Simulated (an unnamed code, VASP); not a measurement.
# Cross-check of Si26C27 (V_Si) between VASP and the unnamed code

Wanted: the spread between two codes on one cell, functional and k mesh. Of the first pair: The structure shown is the start of the unnamed-code relaxation below; VASP solves that cell, so the two are compared at the walk's first step.

Method: plane waves, with VASP 6.6.1 beside it; r2SCAN, in the unnamed code.

## (1) The structure

The cell holds 53 atoms: 26 Si and 27 C. Its edges and angles: a = 9.242 Å, b = 9.242 Å, c = 9.242 Å, α = 60.0°, β = 60.0°, γ = 60.0°. It derives from SiC (SiC (F-43m)). Nearest the centre at fractional (0.333, 0.667, 0.667): C35 at 1.86 Å, C43 at 1.91 Å, C41 at 1.92 Å, C44 at 1.93 Å, Si11 at 3.04 Å, Si25 at 3.04 Å, Si12 at 3.04 Å, Si3 at 3.05 Å. The cell carries charge +2.

## (2) the unnamed code: relaxation, r2SCAN

The unnamed code runs on its PAW soft_1 files.

The two programs are compared at the cell with which this relaxation starts, whose forces are those of its first step.

Input file input.yaml:

```yaml
crystal:
  lattice:
    - [0.0, 6.53488873, 6.53488873]
    - [6.53488873, 0.0, 6.53488873]
    - [6.53488873, 6.53488873, 0.0]
  atoms:
    - { symbol: Si, position: [0.0, 0.0, 0.0] }
    - { symbol: C, position: [0.08333333, 0.08333333, 0.08333333] }
    - { symbol: Si, position: [0.0, 0.0, 0.33333333] }
    - { symbol: C, position: [0.08333333, 0.08333333, 0.41666667] }
    - { symbol: Si, position: [0.0, 0.0, 0.66666667] }
    - { symbol: C, position: [0.08333333, 0.08333333, 0.75] }
    - { symbol: Si, position: [0.0, 0.33333333, 0.0] }
    - { symbol: C, position: [0.08333333, 0.41666667, 0.08333333] }
    - { symbol: Si, position: [0.0, 0.33333333, 0.33333333] }
    - { symbol: C, position: [0.08333333, 0.41666667, 0.41666667] }
    - { symbol: Si, position: [0.0, 0.33333333, 0.66666667] }
    - { symbol: C, position: [0.08333333, 0.41666667, 0.75] }
    - { symbol: Si, position: [0.0, 0.66666667, 0.0] }
    - { symbol: C, position: [0.08333333, 0.75, 0.08333333] }
    - { symbol: Si, position: [0.0, 0.66666667, 0.33333333] }
    - { symbol: C, position: [0.08333333, 0.75, 0.41666667] }
    - { symbol: Si, position: [0.0, 0.66666667, 0.66666667] }
    - { symbol: C, position: [0.08333333, 0.75, 0.75] }
    - { symbol: Si, position: [0.33333333, 0.0, 0.0] }
    - { symbol: C, position: [0.41666667, 0.08333333, 0.08333333] }
    - { symbol: Si, position: [0.33333333, 0.0, 0.33333333] }
    - { symbol: C, position: [0.41666667, 0.08333333, 0.41666667] }
    - { symbol: Si, position: [0.33333333, 0.0, 0.66666667] }
    - { symbol: C, position: [0.41666667, 0.08333333, 0.75] }
    - { symbol: Si, position: [0.33333333, 0.33333333, 0.0] }
    - { symbol: C, position: [0.41666667, 0.41666667, 0.08333333] }
    - { symbol: Si, position: [0.33333333, 0.33333333, 0.33333333] }
    - { symbol: C, position: [0.41666667, 0.41666667, 0.41666667] }
    - { symbol: Si, position: [0.33333333, 0.33333333, 0.66666667] }
    - { symbol: C, position: [0.41666667, 0.41666667, 0.75] }
    - { symbol: Si, position: [0.33333333, 0.66666667, 0.0] }
    - { symbol: C, position: [0.41666667, 0.75, 0.08333333] }
    - { symbol: Si, position: [0.33333333, 0.66666667, 0.33333333] }
    - { symbol: C, position: [0.41666667, 0.75, 0.41666667] }
    - { symbol: C, position: [0.41666667, 0.75, 0.75] }
    - { symbol: Si, position: [0.66666667, 0.0, 0.0] }
    - { symbol: C, position: [0.75, 0.08333333, 0.08333333] }
    - { symbol: Si, position: [0.66666667, 0.0, 0.33333333] }
    - { symbol: C, position: [0.75, 0.08333333, 0.41666667] }
    - { symbol: Si, position: [0.66666667, 0.0, 0.66666667] }
    - { symbol: C, position: [0.75, 0.08333333, 0.75] }
    - { symbol: Si, position: [0.66666667, 0.33333333, 0.0] }
    - { symbol: C, position: [0.75, 0.41666667, 0.08333333] }
    - { symbol: Si, position: [0.66666667, 0.33333333, 0.33333333] }
    - { symbol: C, position: [0.75, 0.41666667, 0.41666667] }
    - { symbol: Si, position: [0.66666667, 0.33333333, 0.66666667] }
    - { symbol: C, position: [0.75, 0.41666667, 0.75] }
    - { symbol: Si, position: [0.66666667, 0.66666667, 0.0] }
    - { symbol: C, position: [0.75, 0.75, 0.08333333] }
    - { symbol: Si, position: [0.66666667, 0.66666667, 0.33333333] }
    - { symbol: C, position: [0.75, 0.75, 0.41666667] }
    - { symbol: Si, position: [0.66666667, 0.66666667, 0.66666667] }
    - { symbol: C, position: [0.75, 0.75, 0.75] }
  host:
    repeats: [3, 3, 3]
    atoms:
      - { symbol: Si, position: [0.0, 0.0, 0.0] }
      - { symbol: C, position: [0.25, 0.25, 0.25] }
total_charge: 2
basis:
  ecutwfc: 500
  xc_grid: 2
hamiltonian:
  xc: r2scan
  pseudopotentials: { kind: paw, paw: { folder: soft_1 } }
kpoints:
  mp_grid: { grid: [2, 2, 2], shift: [0.5, 0.5, 0.5] }
scf:
  occupations: { method: fixed }
  max_iter: 60
output:
  forces: true
  charged_corrections:
    epsilon: 7.06
    static_epsilon: 10.43
    defect_position: [0.333333, 0.666667, 0.666667]
relax:
  f_tol: 0.02
  max_steps: 80
  random_displacement: { amplitude: 0.05, seed: 3436 }
checkpoint:
  write: "../qp2.relax.run"
  compress: false
  write_wavefunctions: true
  write_every: 100000
```

On the command line:

```sh
dft run input.yaml --threads 8 --pin off --max-ram 15073MiB --backend cpu --events-out ev --progress --plain --runs-dir out
```

Numbers of over 12 decimals in the logs are rounded to 6 here.

Output:

```text
Engine: dft, x86_64-unknown-linux-gnu
Pseudopotentials: kind: paw
Pseudopotential: Si, paw, valence charge 4, recommended cutoff 500 eV (meta_gga), soft_1/Si.paw
Pseudopotential: C, paw, valence charge 4, recommended cutoff 500 eV (meta_gga), soft_1/C.paw
Functional definition: r2SCAN
  parameter k0 = 0.174
  parameter k1 = 0.065
  parameter a1 = 4.9479
  exchange = r2scan_x(k0 = k0, k1 = k1, a1 = a1)
  correlation = r2scan_c
Crystal: 53 atoms, lattice volume = 558.142 Å³
Basis set: ecut = 500 eV, 14163 PW (Γ), exchange–correlation on 144×144×144 points (8 copies of the dense FFT grid, shifted against one another)
Bands: 158, of which v1, the nominal top of the filled ones, is band 105 counted from 1 (104 counted from 0)
Symmetry: 1 space group operations
k-points: 4 of 8 (time reversal used)
Non-local potential: Si, projectors of the file, l = 0: 2, l = 1: 2, l = 2: 1
Non-local potential: C, projectors of the file, l = 0: 2, l = 1: 2, l = 2: 1
PAW form: soft (Blöchl's): semilocal exchange-correlation on the pseudo side does not see the compensation charge
PAW frozen core: Si, regenerated for the run's functional (the file was generated under x = pbe(κ = 0.804, μ = 0.219515), c = pbe(β = 0.066725))
PAW frozen core: C, regenerated for the run's functional (the file was generated under x = pbe(κ = 0.804, μ = 0.219515), c = pbe(β = 0.066725))
PAW one-centre angular grid: Si, 302 points (default); XC on 160 Gauss nodes
PAW one-centre angular grid: C, 302 points (default); XC on 219 of its mesh's 2255 points in the sphere
Initial density: superposition of atomic densities (chi_scale 0.1, normalization cell, long waves kept (reshape's long-wave potential 0.07 eV rms))
Initial wavefunctions: pseudopotential atomic-orbital guess
Functional: x = r2scan, c = r2scan; τ floored in thin density (d = 2e-4 eV/Å³)
SCF iter   1: F=—  HF=-23465.302648 eV  |F-HF|=—  |Δ(HF+E_count)|=         —  Δρ=1.36e-1  dr2=1.29e2  dr2_τ=1.30e1  ethr=3.10e-3  ⟨swp⟩=4.0  Hψ=2196  notcnv=0  defer=200
preconditioner: auto → Resta (q_TF=auto, 2.318 Å⁻¹)  ε∞=3.9  [insulator: Δε(μ)=0.956 eV  Ē_g=13.290 eV  n_scr=112 (ndim 8)  ℏωp=22.8 eV  f_vac=0.000  ε∞_Penn≈3.9]
SCF iter   2: F=—  HF=-23433.840241 eV  |F-HF|=—  |Δ(HF+E_count)|=    3.15e1  Δρ=4.97e-2  dr2=1.36e1  dr2_τ=1.80e0  ethr=3.10e-3  ⟨swp⟩=4.0  Hψ=1564  notcnv=0  defer=200
SCF iter   3: F=—  HF=-23434.911040 eV  |F-HF|=—  |Δ(HF+E_count)|=    1.07e0  Δρ=2.68e-2  dr2=5.94e0  dr2_τ=3.57e-1  ethr=3.10e-3  ⟨swp⟩=3.0  Hψ=837  notcnv=0  defer=200
SCF iter   4: F=—  HF=-23434.574495 eV  |F-HF|=—  |Δ(HF+E_count)|=   3.37e-1  Δρ=1.27e-2  dr2=1.18e0  dr2_τ=5.27e-2  ethr=2.83e-3  ⟨swp⟩=3.0  Hψ=689  notcnv=0  defer=201
SCF iter   5: F=—  HF=-23434.619642 eV  |F-HF|=—  |Δ(HF+E_count)|=   4.51e-2  Δρ=5.19e-3  dr2=2.66e-1  dr2_τ=1.47e-2  ethr=5.60e-4  ⟨swp⟩=2.8  Hψ=752  notcnv=0  defer=203
SCF iter   6: F=—  HF=-23434.602600 eV  |F-HF|=—  |Δ(HF+E_count)|=   1.70e-2  Δρ=1.70e-3  dr2=2.73e-2  dr2_τ=8.75e-4  ethr=1.27e-4  ⟨swp⟩=2.5  Hψ=542  notcnv=0  defer=204
SCF iter   7: F=—  HF=-23434.603905 eV  |F-HF|=—  |Δ(HF+E_count)|=   1.30e-3  Δρ=9.63e-4  dr2=9.63e-3  dr2_τ=5.55e-4  ethr=1.30e-5  ⟨swp⟩=2.8  Hψ=665  notcnv=0  defer=204
SCF iter   8: F=—  HF=-23434.603363 eV  |F-HF|=—  |Δ(HF+E_count)|=   5.42e-4  Δρ=4.08e-4  dr2=1.75e-3  dr2_τ=2.37e-5  ethr=4.59e-6  ⟨swp⟩=1.8  Hψ=636  notcnv=0  defer=204
SCF iter   9: F=—  HF=-23434.603449 eV  |F-HF|=—  |Δ(HF+E_count)|=   8.59e-5  Δρ=2.45e-4  dr2=7.58e-4  dr2_τ=2.53e-5  ethr=8.33e-7  ⟨swp⟩=2.8  Hψ=684  notcnv=0  defer=204
SCF iter  10: F=—  HF=-23434.603406 eV  |F-HF|=—  |Δ(HF+E_count)|=   4.33e-5  Δρ=5.51e-5  dr2=2.02e-5  dr2_τ=2.72e-6  ethr=3.61e-7  ⟨swp⟩=1.0  Hψ=438  notcnv=0  defer=204
SCF iter  11: F=-23434.603409 eV  HF=-23434.603410 eV  |F-HF|=6.36e-7  |Δ(HF+E_count)|=   3.85e-6  Δρ=2.16e-5  dr2=3.17e-6  dr2_τ=1.33e-7  ethr=4.76e-9  ⟨swp⟩=4.5  Hψ=1876  notcnv=0
SCF 1 converged in 11 iterations: F = -23434.603409 eV  dr2 = 3.17e-6
  greatest PAW one-centre occupation: 0.681 electrons in one spin orbital (limit 2), on the C atom at site 34 (counted from 0), in its partial waves of l = 0
relax step   1: F+E_penalty+E_count = -23434.60340893 eV  Δ(F+E_penalty+E_count) = +0.000e0 eV  max|allowed force component| = 2.306e0 eV/Å  Δτ_max = 0.0000 Å  (11 SCF iters, dr2 threshold 1.00e-5 eV, accepted)
Initial density: handed on by an earlier stage of this run
Initial wavefunctions: those handed on with the density
iter 1 solved again at ethr=8.90e-4 eV; its pass at ethr=3.10e-3 eV (dr2=1.87e0 eV) is discarded
SCF iter   1: F=—  HF=-23436.790377 eV  |F-HF|=—  |Δ(HF+E_count)|=         —  Δρ=1.70e-2  dr2=1.90e0  dr2_τ=8.29e-1  ethr=8.90e-4  ⟨swp⟩=1.0  Hψ=2280  notcnv=0  defer=194
[...]
k-point 2: bands = [... 101 lower, 8.2124, 8.2376, 8.3723, 8.5980, 9.0674, 9.8044, 9.8798, 11.4391, ... 49 higher]
  k-point 3: bands = [... 101 lower, 8.2124, 8.2377, 8.3723, 8.5980, 9.0673, 9.8044, 9.8799, 11.4391, ... 49 higher]
--- Relaxed structure (6 steps of the walk, 6 accepted, 0 SCFs on fresh bases) ---
  F+E_penalty+E_count = -23437.43812109 eV   max|allowed force component| = 6.584e-3 eV/Å
  atoms:
    - { symbol: Si, position: [-0.000739413, -0.000172027, 0.000936603] }
    - { symbol: C, position: [0.082972, 0.082841, 0.083942] }
    - { symbol: Si, position: [-0.000730141, -0.000203211, 0.333459] }
    - { symbol: C, position: [0.082593, 0.083234, 0.416787] }
    - { symbol: Si, position: [0.000994889, 0.00452602, 0.664084] }
    - { symbol: C, position: [0.082588, 0.083490, 0.750894] }
    - { symbol: Si, position: [-0.000731939, 0.332361, 0.00089702] }
    - { symbol: C, position: [0.082596, 0.415687, 0.084336] }
    - { symbol: Si, position: [-8.737039998948926e-5, 0.333010, 0.334113] }
    - { symbol: C, position: [0.083024, 0.416124, 0.417212] }
    - { symbol: Si, position: [-2.789371806755092e-5, 0.333071, 0.666400] }
    - { symbol: C, position: [0.082646, 0.415749, 0.750894] }
    - { symbol: Si, position: [0.000993936, 0.662985, 0.00563667] }
    - { symbol: C, position: [0.082591, 0.749793, 0.084594] }
    - { symbol: Si, position: [-2.637448172754242e-5, 0.665310, 0.334166] }
    - { symbol: C, position: [0.082649, 0.749797, 0.416841] }
    - { symbol: Si, position: [0.00129492, 0.662865, 0.663962] }
    - { symbol: C, position: [0.044374, 0.762452, 0.763560] }
    - { symbol: Si, position: [0.331392, -1.9319730523215117e-5, 0.00110502] }
    - { symbol: C, position: [0.417639, 0.081537, 0.082651] }
    - { symbol: Si, position: [0.329894, 0.004521, 0.335198] }
    - { symbol: C, position: [0.416701, 0.083496, 0.416784] }
    - { symbol: Si, position: [0.329863, 0.00389286, 0.664052] }
    - { symbol: C, position: [0.417606, 0.081608, 0.751817] }
    - { symbol: Si, position: [0.329892, 0.334085, 0.00563804] }
    - { symbol: C, position: [0.416700, 0.415689, 0.084587] }
    - { symbol: Si, position: [0.332211, 0.333069, 0.334167] }
    - { symbol: C, position: [0.416703, 0.415746, 0.416839] }
    - { symbol: Si, position: [0.329768, 0.334397, 0.663954] }
    - { symbol: C, position: [0.429359, 0.377460, 0.763561] }
    - { symbol: Si, position: [0.329864, 0.662965, 0.00498978] }
    - { symbol: C, position: [0.417604, 0.750698, 0.082719] }
    - { symbol: Si, position: [0.329772, 0.662871, 0.335488] }
    - { symbol: C, position: [0.429364, 0.762456, 0.378575] }
    - { symbol: C, position: [0.428172, 0.761276, 0.762359] }
    - { symbol: Si, position: [0.666888, -2.562929342381226e-5, 0.00109894] }
    - { symbol: C, position: [0.749781, 0.082875, 0.083978] }
    - { symbol: Si, position: [0.666737, -0.000164779, 0.333452] }
    - { symbol: C, position: [0.749746, 0.082842, 0.417166] }
    - { symbol: Si, position: [0.666896, -1.7713380392803124e-5, 0.665595] }
    - { symbol: C, position: [0.748443, 0.081535, 0.751849] }
    - { symbol: Si, position: [0.666736, 0.332350, 0.000935312] }
    - { symbol: C, position: [0.749746, 0.416060, 0.083940] }
    - { symbol: Si, position: [0.666697, 0.332363, 0.333458] }
    - { symbol: C, position: [0.750131, 0.415689, 0.416791] }
    - { symbol: Si, position: [0.671431, 0.334088, 0.664087] }
    - { symbol: C, position: [0.750387, 0.415688, 0.750897] }
    - { symbol: Si, position: [0.666891, 0.664486, 0.00109723] }
    - { symbol: C, position: [0.748446, 0.750732, 0.082649] }
    - { symbol: Si, position: [0.671423, 0.662990, 0.335200] }
    - { symbol: C, position: [0.750399, 0.749797, 0.416784] }
    - { symbol: Si, position: [0.670793, 0.662964, 0.664059] }
    - { symbol: C, position: [0.748518, 0.750696, 0.751813] }
```

Run time: 34 s. Hardware: 8 threads of Intel Xeon 6975P-C (Granite Rapids), shared host; peak memory 2.8 GiB.

(Continued in part 2 of 2.)

[Lines on the potential files, build, host, timing and source positions are cut from VASP's logs without a mark.]

[Logs are printed without paths, hosts, clocks, repeated set-up lines and the standing remarks that a program may print on its own settings, such as how far it seeks lower states.]

[Hosts, paths, dates, database ids (printed as entryN), source tags and the programs' standing remarks are cut or masked in the printed files.]

[VASP runs that did not converge can be left out without a line of their own.]
